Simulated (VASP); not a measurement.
# Sc (an interface model) in VASP: notebook, part 2 of 3

VASP 6.6.1. Earlier steps stand in the parts before.

## (3) Single point, PBE

INCAR

```
SYSTEM = Sc
PREC = Accurate
ENCUT = 520
EDIFF = 1E-7
ISMEAR = 1
SIGMA = 0.1
LREAL = .FALSE.
LASPH = .TRUE.
NELM = 60
ALGO = Normal
ISIF = 2
LWAVE = .FALSE.
LCHARG = .FALSE.
GGA = PE
KPAR = 4
```

KPOINTS

```
regular mesh
0
G
  5 5 1
  0 0 0
```

POSCAR

```
Sc                                      
1.0
    3.3185146300      0.0000000000      0.0000000000
   -1.6592573100      2.8739180000      0.0000000000
    0.0000000000      0.0000000000     31.2725253806
  Sc            
    12
Direct
     1.0000000000000000    0.0000000000000000    0.0006286235917204
     0.3333330000000032    0.6666669999999968    0.0840649101186867
     0.0000000000000000    0.0000000000000000    0.1659350898813133
     0.3333330000000032    0.6666669999999968    0.2493713764082796
     0.6666669999999968    0.3333330000000032    0.3339619535917225
     0.0000000000000000    0.0000000000000000    0.4173982501186826
     0.6666669999999968    0.3333330000000032    0.4992684198813153
     1.0000000000000000    1.0000000000000000    0.5827047064082816
     0.3333330000000032    0.6666669999999968    0.6672952935917184
     0.6666669999999968    0.3333330000000032    0.7507315801186846
     0.3333330000000032    0.6666669999999968    0.8326017498813175
     0.6666669999999968    0.3333330000000032    0.9160380464082775
```

Potentials or basis: VASP PAW PBE potentials, release 64 (Sc_sv).

Command:

```
$ cat potpaw_PBE.64/Sc_sv/POTCAR > POTCAR
$ mpirun -np 4 vasp_std > vasp.out
```

OUTCAR:

```text
SYSTEM = Sc
   PREC = Accurate
   ENCUT = 520
   EDIFF = 1E-7
   ISMEAR = 1
   LREAL = .FALSE.
   LASPH = .TRUE.
   NELM = 60
   ISIF = 2
   GGA = PE

 ion  position               nearest neighbor table
   1  0.000  0.000  0.001-   2 3.24   2 3.24   2 3.24  12 3.27  12 3.27  12 3.27
   2  0.333  0.667  0.084-   3 3.20   3 3.20   3 3.20   1 3.24   1 3.24   1 3.24
   3  0.000  0.000  0.166-   2 3.20   2 3.20   2 3.20   4 3.24   4 3.24   4 3.24
   4  0.333  0.667  0.249-   3 3.24   3 3.24   3 3.24   5 3.27   5 3.27   5 3.27
   5  0.667  0.333  0.334-   6 3.24   6 3.24   6 3.24   4 3.27   4 3.27   4 3.27
   6  0.000  0.000  0.417-   7 3.20   7 3.20   7 3.20   5 3.24   5 3.24   5 3.24
   7  0.667  0.333  0.499-   6 3.20   6 3.20   6 3.20   8 3.24   8 3.24   8 3.24
   8  0.000  0.000  0.583-   7 3.24   7 3.24   7 3.24   9 3.27   9 3.27   9 3.27
   9  0.333  0.667  0.667-  10 3.24  10 3.24  10 3.24   8 3.27   8 3.27   8 3.27
  10  0.667  0.333  0.751-  11 3.20  11 3.20  11 3.20   9 3.24   9 3.24   9 3.24
  11  0.333  0.667  0.833-  10 3.20  10 3.20  10 3.20  12 3.24  12 3.24  12 3.24
  12  0.667  0.333  0.916-  11 3.24  11 3.24  11 3.24   1 3.27   1 3.27   1 3.27

  LATTYP: Found a hexagonal cell.
 ALAT       =     3.3185146300
 C/A-ratio  =     9.4236515030

  Lattice vectors:

 A1 = (   3.3185146300,   0.0000000000,   0.0000000000)
 A2 = (  -1.6592573100,   2.8739180000,   0.0000000000)
 A3 = (   0.0000000000,   0.0000000000,  31.2725253806)

Analysis of symmetry for initial positions (statically):
=====================================================================
 Subroutine PRICEL returns following result:

  LATTYP: Found a trigonal (rhomboedric) cell.
 ALAT       =    10.5987864916
 COS(alpha) =     0.9509831704

  Lattice vectors:

 A1 = (  -0.0000016559,   1.9159462913, -10.4241750226)
 A2 = (   1.6592556541,  -0.9579717087, -10.4241750226)
 A3 = (  -1.6592539982,  -0.9579745826, -10.4241753354)

   3 primitive cells build up your supercell.

 Routine SETGRP: Setting up the symmetry group for a
 hexagonal supercell.

 Subroutine GETGRP returns: Found 12 space group operations
 (whereof  6 operations were pure point group operations)
 out of a pool of 24 trial point group operations.

The static configuration has the point symmetry C_3v.
 The point group associated with its full space group is D_3d.

Analysis of symmetry for dynamics (positions and initial velocities):
=====================================================================
 Subroutine PRICEL returns following result:

  LATTYP: Found a trigonal (rhomboedric) cell.
 ALAT       =    10.5987864916
 COS(alpha) =     0.9509831704

  Lattice vectors:

 A1 = (  -0.0000016559,   1.9159462913, -10.4241750226)
 A2 = (   1.6592556541,  -0.9579717087, -10.4241750226)
 A3 = (  -1.6592539982,  -0.9579745826, -10.4241753354)

   3 primitive cells build up your supercell.

 Routine SETGRP: Setting up the symmetry group for a
[... 69 lines left out ...]
  0.200000  0.000000  0.000000      6.000000
  0.400000  0.000000  0.000000      6.000000
  0.200000  0.200000  0.000000      6.000000
  0.400000  0.200000  0.000000      6.000000
   k-points           NKPTS =      5   k-points in BZ     NKDIM =      5   number of bands    NBANDS=     79
   number of dos      NEDOS =    301   number of ions     NIONS =     12
   total plane-waves  NPLWV = 188160
   dimension x,y,z NGX =    28 NGY =   28 NGZ =  240
   dimension x,y,z NGXF=    56 NGYF=   56 NGZF=  480
   ions per type =              12
   NGX,Y,Z   is equivalent  to a cutoff of  14.03, 14.03, 12.76 a.u.
   NGXF,Y,Z  is equivalent  to a cutoff of  28.05, 28.05, 25.52 a.u.
 SYSTEM =  Sc
   PREC   = accura    normal or accurate (medium, high low for compatibility)
   ISTART =      0    job   : 0-new  1-cont  2-samecut
   ICHARG =      2    charge: 1-file 2-atom 10-const
   ISPIN  =      1    spin polarized calculation?
   LNONCOLLINEAR =      F non collinear calculations
   LSORBIT =      F    spin-orbit coupling
   LASPH  =      T    aspherical Exc in radial PAW
   ENCUT  =  520.0 eV  38.22 Ry    6.18 a.u.   6.17  6.17 58.15*2*pi/ulx,y,z
   NELM   =     60;   NELMIN=  2; NELMDL= -5     # of ELM steps
   EDIFF  = 0.1E-06   stopping-criterion for ELM
   LREAL  =      F    real-space projection
   EDIFFG = 0.1E-05   stopping-criterion for IOM
   NSW    =      0    number of steps for IOM
   IBRION =     -1    ionic relax: 0-MD 1-quasi-New 2-CG
   NFREE  =      0    steps in history (QN), initial steepest desc. (CG)
   ISIF   =      2    stress and relaxation
   ISYM   =      2    0-nonsym 1-usesym 2-fastsym
   POTIM  = 0.5000    time-step for ionic-motion
   TEBEG  =    0.0;   TEEND  =   0.0 temperature during run
   PSTRESS=    0.0 pullay stress
   NELECT =     132.0000    total number of electrons
   NUPDOWN=      -1.0000    fix difference up-down
   EMIN   =  10.00;   EMAX   =-10.00  energy-range for DOS
   EFERMI =   0.00;   METHOD = LEGACY
   ISMEAR =     1;   SIGMA  =   0.10  broadening in eV -4-tet -1-fermi 0-gaus
   EFERMI_NEDOS =   21; number of points for ismear=-14 and -15
   IALGO  =     38    algorithm
   IMIX   =      4    mixing-type and parameters
     AMIX     =   0.40;   BMIX     =  1.00
     AMIX_MAG =   1.60;   BMIX_MAG =  1.00
  volume/ion in A,a.u.               =      24.85       167.72
  Fermi-wavevector in a.u.,A,eV,Ry     =   1.247592  2.357606 21.177263  1.556485
  Thomas-Fermi vector in A             =   2.381717
   LORBIT       =      0    0 simple, 1 ext, 2 COOP (PROOUT), +10 PAW based schemes
   GGA     = PE    functional components
   LHFCALC =     F    Hartree Fock is set to
   AEXX    =    0.0000 exact exchange contribution
   IVDW    =     0    specifies the selected vdW correction
   LEPSILON=     F    determine dielectric tensor
   LRPA    =     F    only Hartree local field effects (RPA)
 non-spin polarized calculation
 Methfessel and Paxton  Order N= 1 SIGMA  =   0.10
  energy-cutoff  :      520.00
  volume of cell :      298.25
 maximum number of plane-waves:      8056
 NGX is ok and might be reduce to    28
   NGX = 13   NGY = 13   NGZ =117

 number of electron     132.0000009 magnetization

 Free energy of the ion-electron system (eV)
  ---------------------------------------------------
  ext. energy  EPLUGINS =         0.00000000
  ---------------------------------------------------
  free energy    TOTEN  =       -74.60963216 eV

  energy without entropy =      -74.62928545  energy(sigma->0) =      -74.61618326

 E-fermi :   3.6420     XC(G=0):  -9.8438

 val. band max:        3.6007401571   @ k =   0.2000   0.0000   0.0000
 cond. band min:       3.6658886542   @ k =   0.2000   0.0000   0.0000
 fundamental gap:      0.0651484971
 Fermi energy:         3.6419986167

 k-point     1 :       0.0000    0.0000    0.0000
  band No.  band energies     occupation
      1     -45.8530      2.00000
      2     -45.8527      2.00000
      3     -45.8527      2.00000
      4     -45.8241      2.00000
      5     -45.8241      2.00000
      6     -45.8235      2.00000
[... 394 lines left out ...]
     77       4.3601     -0.00000
     78       4.3601     -0.00000
 [bands above 78 left out]

------------------------ aborting loop because EDIFF is reached ----------------------------------------

  FORCE on cell =-STRESS in cart. coord.  units (eV):
  Direction    XX          YY          ZZ          XY          YZ          ZX
  --------------------------------------------------------------------------------------
  -------------------------------------------------------------------------------------
  Total       -0.9882765     -0.9882765      0.1941140     -0.0000000      0.0000000      0.0000000
  in kB       -5.3089422     -5.3089423      1.0427646     -0.0000000      0.0000000      0.0000000
  external PRESSURE =      -3.1917066 kB  Pullay stress =       0.0000000 kB

 VOLUME and BASIS-vectors are now :
 -----------------------------------------------------------------------------
  energy-cutoff  :      520.00
  volume of cell :      298.25
      direct lattice vectors                 reciprocal lattice vectors
     3.318514630  0.000000000  0.000000000     0.301339639  0.173978519  0.000000000
    -1.659257310  2.873918000  0.000000000     0.000000000  0.347957040  0.000000000
     0.000000000  0.000000000 31.272525381     0.000000000  0.000000000  0.031976951

 POSITION                                       TOTAL-FORCE (eV/Angst)
 -----------------------------------------------------------------------------------
      0.00000      0.00000      0.01966        -0.000000      0.000000     -0.017583
     -0.00000      1.91595      2.62892        -0.000000      0.000000      0.010585
      0.00000      0.00000      5.18921         0.000000     -0.000000     -0.010585
     -0.00000      1.91595      7.79847         0.000000     -0.000000      0.017583
      1.65926      0.95797     10.44383        -0.000000      0.000000     -0.017583
      0.00000      0.00000     13.05310        -0.000000      0.000000      0.010585
      1.65926      0.95797     15.61338         0.000000     -0.000000     -0.010585
      0.00000      0.00000     18.22265         0.000000     -0.000000      0.017583
     -0.00000      1.91595     20.86801        -0.000000      0.000000     -0.017583
      1.65926      0.95797     23.47727        -0.000000      0.000000      0.010585
     -0.00000      1.91595     26.03756         0.000000     -0.000000     -0.010585
      1.65926      0.95797     28.64682         0.000000     -0.000000      0.017583
 -----------------------------------------------------------------------------------
    total drift:                                0.000000      0.000000     -0.000689

  FREE ENERGIE OF THE ION-ELECTRON SYSTEM (eV)
  ---------------------------------------------------
  free  energy   TOTEN  =       -74.6096321591 eV

  energy  without entropy=      -74.6292854514  energy(sigma->0) =      -74.61618326
```

Run time: 56 s. Hardware: 4 MPI ranks of Intel Xeon 6975P-C (Granite Rapids), shared host; peak memory 0.44 GiB.

Results:

```
Free energy            : -74.6096 eV
Pressure               : -0.3 GPa
Largest force          : 0.018 eV/Å
Band gap on the k mesh : none (metal or under the smearing width)
```

Forces on the atoms (eV/Å):
```
Sc   0.000  0.000 -0.018
Sc   0.000  0.000  0.011
Sc   0.000  0.000 -0.011
Sc   0.000  0.000  0.018
Sc   0.000  0.000 -0.018
Sc   0.000  0.000  0.011
Sc   0.000  0.000 -0.011
Sc   0.000  0.000  0.018
Sc   0.000  0.000 -0.018
Sc   0.000  0.000  0.011
Sc   0.000  0.000 -0.011
Sc   0.000  0.000  0.018
```

Caveat: the k mesh is coarse (spacing up to 0.44 Å⁻¹), so the values aren't converged.

[end of part 2 of 3]
